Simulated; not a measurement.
Method: DFT PBE, scalar-relativistic, plane waves, PAW, and for the lanthanide a 4f-in-core norm-conserving potential. All cells share a 660 eV cutoff and Γ-centred k meshes spaced at most about 0.3 Å⁻¹ (about 0.25 or finer for metals, 2π included). No spin polarisation in the final relaxations.

Temperature and zero-point effects are left out.

Two forms of Ba3PrBr were relaxed alike.

A.

```
CELL_PARAMETERS angstrom
8.43322 0.00000 0.00000
-4.21661 7.30338 0.00000
0.00000 0.00000 5.67891
ATOMIC_POSITIONS crystal
Ba 0.50000 0.00000 0.00000
Ba 0.00000 0.50000 0.00000
Ba 0.50000 0.50000 0.00000
Pr 0.00000 0.00000 0.00000
Br 0.00000 0.00000 0.50000
```

B.

```
CELL_PARAMETERS angstrom
6.46230 0.00000 0.00000
0.00000 6.46230 0.00000
0.00000 0.00000 6.46230
ATOMIC_POSITIONS crystal
Ba 0.50000 0.00000 0.00000
Ba 0.00000 0.00000 0.50000
Ba 0.00000 0.50000 0.00000
Pr 0.00000 0.00000 0.00000
Br 0.50000 0.50000 0.50000
```

**Question.** Which is lower in energy, and by how much?

**Answer.** A is lower, by 163 meV/atom. A has space group P6/mmm (No. 191), 70.0 Å³/atom and no gap on its mesh; B has the antiperovskite type, space group Pm-3m (No. 221), 54.0 Å³/atom and no gap. Counting Ba or Pr atoms around Br (for each partner element, those within 1.25 times its shortest distance or 1.15 times the sum of covalent radii, where it is the nearest in units of that sum or under 1.3; the shortest distance is added where it exceeds 1.18 times the sum of covalent radii), A has Br 2 and B has Br 12 from 4.6 Å. The lower one is the more open, so pressure narrows the difference. In A, Ba has 2 Pr at 4.22 Å and 4 Ba at 4.22 Å; Pr is surrounded by 2 Br at 2.84 Å and 6 Ba at 4.22 Å; Br is surrounded by 2 Pr at 2.84 Å. In B, Ba has 2 Pr at 3.23 Å, 4 Br at 4.57 Å and 8 Ba at 4.57 Å; Pr is surrounded by 6 Ba at 3.23 Å; Br has 12 Ba at 4.57 Å. Both come from invented guesses. A third cell relaxed alike, in Pm-3m, lies 0.36 eV/atom below the lower of the two.

Cells relaxed within their symmetry can be saddle points.

The lanthanide is trivalent by construction, without f bands, f moments or other valences.

Cost: 3 of the runs behind this (PBE cell relaxation; inputs of 5 atoms) took 54 s to 2.7 min of wall time each, on one thread of Arm Neoverse V2. Launch command: `dft run input.yaml --threads 1 --pin off --max-ram 2560MiB --backend cpu --events-out ev --progress --plain --runs-dir out`. The hosts were shared with other jobs. The program was a development build.
